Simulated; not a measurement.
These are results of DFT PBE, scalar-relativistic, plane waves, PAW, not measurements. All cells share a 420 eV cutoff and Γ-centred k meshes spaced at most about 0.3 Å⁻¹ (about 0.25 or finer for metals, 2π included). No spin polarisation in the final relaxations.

Temperature and zero-point effects are left out. All come from trial cells, and lower structures may exist.

Task: Order these relaxed structures of Al₂C₃ by energy, lowest first, with the energy over the lowest of them.
1.

```
CELL_PARAMETERS angstrom
2.56071 0.00000 0.00000
-1.28035 2.21764 0.00000
0.00000 0.00000 11.29593
ATOMIC_POSITIONS crystal
Al 0.66667 0.33333 0.32525
Al 0.66667 0.33333 0.67475
C 0.33333 0.66667 0.00000
C 0.66667 0.33333 0.00000
C 0.66667 0.33333 0.50000
```

2.

```
CELL_PARAMETERS angstrom
4.20378 0.00000 0.00000
-2.10189 3.64058 0.00000
0.00000 0.00000 3.96139
ATOMIC_POSITIONS crystal
Al 0.33333 0.66667 0.26895
Al 0.66667 0.33333 0.73105
C 0.20125 0.20125 0.00000
C 0.79875 0.00000 0.00000
C 0.00000 0.79875 0.00000
```

3.

```
CELL_PARAMETERS angstrom
3.11337 0.00000 0.00000
-0.09177 4.83772 0.00000
-0.52373 -0.57951 6.58428
ATOMIC_POSITIONS crystal
Al 0.01230 0.21007 0.82135
Al 0.11577 0.45184 0.21622
Al 0.54542 0.67042 0.57468
Al 0.58226 0.75804 0.96096
C 0.41627 0.20398 0.43072
C 0.59070 0.17382 0.06422
C 0.05109 0.63476 0.78729
C 0.64838 0.74438 0.26891
C 0.44850 0.10962 0.61806
C 0.58931 0.04307 0.25760
```

4.

```
CELL_PARAMETERS angstrom
2.51543 0.00000 0.00000
0.00009 4.35277 0.00000
-0.23962 -0.91272 13.56168
ATOMIC_POSITIONS crystal
Al 0.53154 0.64757 0.68225
Al 0.88490 0.12788 0.58854
Al 0.36775 0.08971 0.40791
Al 0.99660 0.57005 0.31419
C 0.96398 0.62849 0.00268
C 0.46399 0.12847 0.00266
C 0.46399 0.79514 0.00266
C 0.96398 0.29511 0.00266
C 0.68423 0.61450 0.52540
C 0.17905 0.60308 0.47105
```

Result: 4 (0 meV/atom), 3 (63 meV/atom), 1 (465 meV/atom), 2 (497 meV/atom). Forms: 4 P1; 3 P1; 1 P-6m2; 2 P321. Counting C atoms around Al (those within 1.25 times the shortest such distance or 1.15 times the sum of covalent radii; a plus sign parts nearer from farther groups; the shortest distance is added where it is long for a bond; a slash parts the counts of unlike sites): cell 4 has Al 1/2+2 from 2.4 Å; cell 3 has Al 4+1/5/5+2; cell 1 has Al 1; cell 2 has Al 3. Cell 4 holds C–C nets (shortest 1.45 Å); cell 3 holds C–C units of three or more atoms (shortest 1.36 Å); cell 1 holds C–C nets (shortest 1.48 Å); cell 2 holds C–C units of three or more atoms (shortest 1.47 Å). Even the lowest lies +0.38 eV/atom against the elements.

Weakly bound directions are ill-defined at this level, which has no dispersion term (P1 at 14.8 Å³/atom, P-6m2), and this can change margins and order among such cells. A magnetic state wasn't ruled out in cells without spin, among them P-6m2. Cells relaxed within their symmetry can be saddle points. The P1 cell of Al2C3 came from shaking the P-6m2 one. Some types were kept out of the candidates beforehand, so the set may lack a known form.

Time and hardware: 4 of the runs behind this (PBE cell relaxation; inputs of 5 to 10 atoms) took 2.3 to 27 min of wall time each, on one thread of Intel Xeon at 2.7 GHz. Launch command: `dft run input.yaml --threads 1 --pin off --max-ram 2560MiB --backend cpu --events-out ev --progress --plain --runs-dir out`. The hosts were shared, so the times are rough. The program was a development build.
